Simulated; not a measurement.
The calculation used DFT PBE, scalar-relativistic, plane waves, PAW. Several structures of MgZn2TeSe2 were relaxed, and the powder pattern of one of them was computed from 10° to 70° in 2θ (λ = 1.5406 Å; lines under 1 % are left out).

Cu Kα1 powder pattern (kinematic, no thermal factors).
| 2θ (°) | relative intensity |
| --- | --- |
| 12.08 | 39 |
| 19.75 | 100 |
| 24.29 | 60 |
| 26.25 | 3 |
| 26.70 | 18 |
| 29.40 | 70 |
| 36.06 | 48 |
| 36.79 | 2 |
| 38.12 | 81 |
| 40.13 | 8 |
| 43.29 | 26 |
| 45.72 | 43 |
| 46.04 | 79 |
| 46.87 | 1 |
| 47.50 | 1 |
| 49.77 | 2 |
| 53.48 | 30 |
| 54.01 | 3 |
| 55.01 | 27 |
| 56.54 | 3 |
| 57.36 | 5 |
| 59.03 | 5 |
| 60.99 | 18 |
| 62.17 | 3 |
| 62.46 | 1 |
| 63.59 | 15 |
| 64.36 | 5 |
| 67.55 | 7 |
| 68.02 | 1 |

**Question.** Which structure gives it?
A.

Space group I4/mmm (No. 139). a = 4.718 Å, b = 4.718 Å, c = 14.646 Å, α = 90.00°, β = 90.00°, γ = 90.00°
```json
{"atom": "Mg", "site": "2b", "symmetry": "4/mmm", "x": "0.5000", "y": "0.5000", "z": "0.0000"}
{"atom": "Zn", "site": "4e", "symmetry": "4mm", "x": "0.0000", "y": "0.0000", "z": "0.1860"}
{"atom": "Te", "site": "2a", "symmetry": "4/mmm", "x": "0.0000", "y": "0.0000", "z": "0.0000"}
{"atom": "Se", "site": "4d", "symmetry": "-4m2", "x": "0.0000", "y": "0.5000", "z": "0.2500"}
```

B.

Space group P4/mmm (No. 123). a = 5.215 Å, b = 5.215 Å, c = 5.748 Å, α = 90.00°, β = 90.00°, γ = 90.00°
```
atom  site  symmetry       x       y       z
  Mg    1b     4/mmm  0.0000  0.0000  0.5000
  Zn    2f      mmm. 0.0000  0.5000  0.0000
  Te    1a     4/mmm  0.0000  0.0000  0.0000
  Se    2h       4mm  0.5000  0.5000  0.2523
```

C.

Space group I-4m2 (No. 119). a = 4.233 Å, b = 4.233 Å, c = 17.840 Å, α = 90.00°, β = 90.00°, γ = 90.00°
```csv
atom,site,symmetry,x,y,z
Mg,2a,-4m2,0.0000,0.0000,0.0000
Zn,4e,2mm.,0.5000,0.5000,0.1612
Te,2d,-4m2,0.5000,0.0000,0.2500
Se,4f,2mm.,0.0000,0.5000,0.0841
```

**Answer.** A. Its strongest line, at 2θ = 19.75°, has d = λ/(2 sin θ) = 4.491 Å and is the (1 0 1) reflection of the conventional I4/mmm cell with a = 4.718 Å, c = 14.646 Å. The others have their strongest lines at 34.4° (B); 25.8° (C).

The cells needn't be stable.
